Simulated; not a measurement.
MgZn₂O₃ and its competing phases

Theory: DFT PBE, scalar-relativistic, plane waves, PAW. Settings: cutoff 420 eV, Γ-centred meshes spaced at most about 0.3 Å⁻¹ (2π included), Gaussian smearing. No spin polarisation.

The zero of energy is the elements' standard structures at the same level (O₂ as a molecule); no fitted shifts are applied.

All energies are static (0 K, no zero-point motion).

The competitors are the elements and 18 reference phases of this chemical system (from databases or known types, among them Mg15Zn, Mg2Zn, Mg2Zn11, Mg2ZnO3, Mg3Zn, Mg3ZnO4, Mg5Zn, MgO), relaxed at the same level; some compounds that the Crystallography Open Database lists (Mg21Zn25, Mg4Zn7) aren't among them, so the margin is a lower bound.

The candidate was reached from: Mg and Zn ordered on zinc blende sites.

```cif
data_structure
_symmetry_space_group_name_H-M 'P3m1'
_symmetry_Int_Tables_number 156
_cell_length_a 3.2676
_cell_length_b 3.2676
_cell_length_c 7.9658
_cell_angle_alpha 90.000
_cell_angle_beta 90.000
_cell_angle_gamma 120.000
_cell_volume 73.66
loop_
_atom_site_label
_atom_site_type_symbol
_atom_site_symmetry_multiplicity
_atom_site_Wyckoff_symbol
_atom_site_fract_x
_atom_site_fract_y
_atom_site_fract_z
_atom_site_occupancy
Mg1 Mg 1 a 0.00000 0.00000 0.99714 1
Zn1 Zn 1 c 0.66667 0.33333 0.66853 1
Zn2 Zn 1 b 0.33333 0.66667 0.33331 1
O1 O 1 c 0.66667 0.33333 0.91939 1
O2 O 1 b 0.33333 0.66667 0.58407 1
O3 O 1 a 0.00000 0.00000 0.24756 1
```

Question: Is it stable, and against what?

Answer: Not stable. Its formation energy is -1.813 eV/atom. The lowest competing mixture at this composition is this:

```json
{"phase": "MgO", "space group": "Fm-3m (No. 225)", "source": "Materials Project", "share of atoms": "0.3333", "ΔE_f (eV/atom)": "-2.685"}
{"phase": "ZnO", "space group": "P6_3mc (No. 186)", "source": "COD", "share of atoms": "0.6667", "ΔE_f (eV/atom)": "-1.424"}
```

The mixture lies at -1.844 eV/atom, and the candidate lies at least 31 meV/atom above it. The candidate matches no cell in the subsets of the Crystallography Open Database and the Materials Project at hand. Checks: no imaginary mode on a 3×3×1 q mesh.
